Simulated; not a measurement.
# Gradients around a point defect in PbF2 with Br replacing F

Defect: Br replacing F, neutral cell, 24 atoms; a supercell of PbF2 (space group Pnma) built from an entry of the Crystallography Open Database (COD), with the ions relaxed around the defect (PBE).

Space group Cm (No. 8); a = 12.8538, b = 7.7820, c = 9.9805 Å, β = 130.09°.

| site | Wyckoff | site symmetry | x | y | z |
| --- | --- | --- | --- | --- | --- |
| Pb1 | 2a | m | 0.9559 | 0.0000 | 0.9010 |
| Pb2 | 2a | m | 0.4974 | 0.0000 | 0.9089 |
| Pb3 | 4b | 1 | 0.3163 | 0.2522 | 0.1282 |
| Pb5 | 4b | 1 | 0.6914 | 0.7476 | 0.3959 |
| Pb7 | 2a | m | 0.0153 | 0.0000 | 0.5585 |
| Pb8 | 2a | m | 0.0638 | 0.5000 | 0.6176 |
| Br | 2a | m | 0.2718 | 0.0000 | 0.8929 |
| F10 | 2a | m | 0.2690 | 0.5000 | 0.9421 |
| F11 | 4b | 1 | 0.4934 | 0.7478 | 0.0739 |
| F13 | 4b | 1 | 0.9009 | 0.7293 | 0.4343 |
| F15 | 2a | m | 0.8303 | 0.0000 | 0.5684 |
| F16 | 2a | m | 0.8257 | 0.5000 | 0.5826 |
| F17 | 2a | m | 0.7243 | 0.0000 | 0.2076 |
| F18 | 2a | m | 0.1961 | 0.0000 | 0.1535 |
| F19 | 4b | 1 | 0.5621 | 0.2665 | 0.8442 |
| F21 | 4b | 1 | 0.1941 | 0.2701 | 0.6342 |
| F23 | 2a | m | 0.0171 | 0.0000 | 0.3156 |
| F24 | 2a | m | 0.5171 | 0.0000 | 0.3299 |

One atom of each set is listed; the run and its k-mesh use a cell of 24 atoms with edges of 8.57, 9.98, 7.51 Å.

Method: Kohn–Sham DFT, r2SCAN, plane waves and PAW, scalar-relativistic, 500 eV cutoff, Γ-centred 3×3×3 k-points, Fermi–Dirac smearing 0.01 eV.

Conventions: |V_zz| ≥ |V_yy| ≥ |V_xx|, η = (V_xx − V_yy)/V_zz, C_Q = eQV_zz/h.

Moments used: Q(79Br) = 308.7 mb. A dash for C_Q marks nuclei without such a moment.

The last gradient column comes from a run on the pure host: its own cell of 12 atoms at the same lattice, r2SCAN, 4×7×4 k-points, ions relaxed with PBE. Small differences can come from the two k-meshes.

(1) List the sites by distance from the defect with their parameters.

Results:

(1) The run is not spin-polarised.

```csv
site,atoms alike,distance (Å),to the next image (Å),V_zz (10²¹ V/m²),η,C_Q (MHz),V_zz (η) in the pure host
Br,1,0.00,7.51,-7.37,0.84,-55.0,F -1.81 (0.48)
Pb2,1,2.80,5.32,-11.08,0.27,–,-4.11 (0.58)
Pb7,1,2.80,6.50,-12.20,0.15,–,-4.11 (0.58)
Pb3,2,2.82,6.09,-17.55,0.84,–,-4.11 (0.58)
F11,2,2.93,5.30,-2.69,0.50,–,-1.81 (0.48)
F21,2,2.96,5.97,3.08,0.24,–,0.89 (0.86)
F19,2,3.02,4.56,1.63,0.39,–,0.89 (0.86)
F18,1,3.31,5.78,1.65,0.89,–,0.89 (0.86)
F24,1,3.35,5.81,0.49,0.95,–,0.89 (0.86)
F16,1,3.58,5.89,-3.91,0.55,–,-1.81 (0.48)
F10,1,3.92,3.92,-1.69,0.36,–,-1.81 (0.48)
Pb1,1,4.11,4.53,6.30,0.25,–,-4.11 (0.58)
F17,1,4.49,5.28,0.23,0.79,–,0.89 (0.86)
Pb5,2,4.77,4.82,-10.27,0.46,–,-4.11 (0.58)
```

The nearest sites are listed, then the nearest (where missing) and the farthest of each element: 14 of 18 sites, with |V_zz| up to 4.78 on the others.

Against the pure host, among the host's own atoms, the gradient tensor moves most on Pb3 at 2.82 Å, by 16.17 along its most changed direction (V_zz from -4.11 to -17.55, now along another axis); on Pb5, the farthest listed (4.77 Å), it moves by 7.76. On Pb2, Pb3, F19, F24, Pb1 and F17 the largest value lies along another axis than in the host, so the two V_zz can't be compared directly.

The impurity has 4 Pb at 2.80–2.82 Å.

The defect repeats with the cell of 24 atoms, so it feels its images. F10, Pb1 and Pb5 lie about as near to a second image as to the first, so V_zz and η there (zeros too) aren't those beside a lone defect. The relaxation keeps the site symmetry m of the start, so the impurity can move only within its mirror plane; a start off the site could end lower. Spin–orbit coupling is left out, which by the program's warning shifts gradients at and beside Pb by some per cent, and by up to a factor of two. Where η is near 1 the sign of V_zz means little.

The run took 3.3 min of wall time (3.3 min of CPU time) and 1.9 GiB at its peak, on 1 thread of Arm Neoverse V2 (aarch64; 8 cores open to the job, memory cap 3.0 GiB, no GPU), a shared host with a load of 0.9 a core.
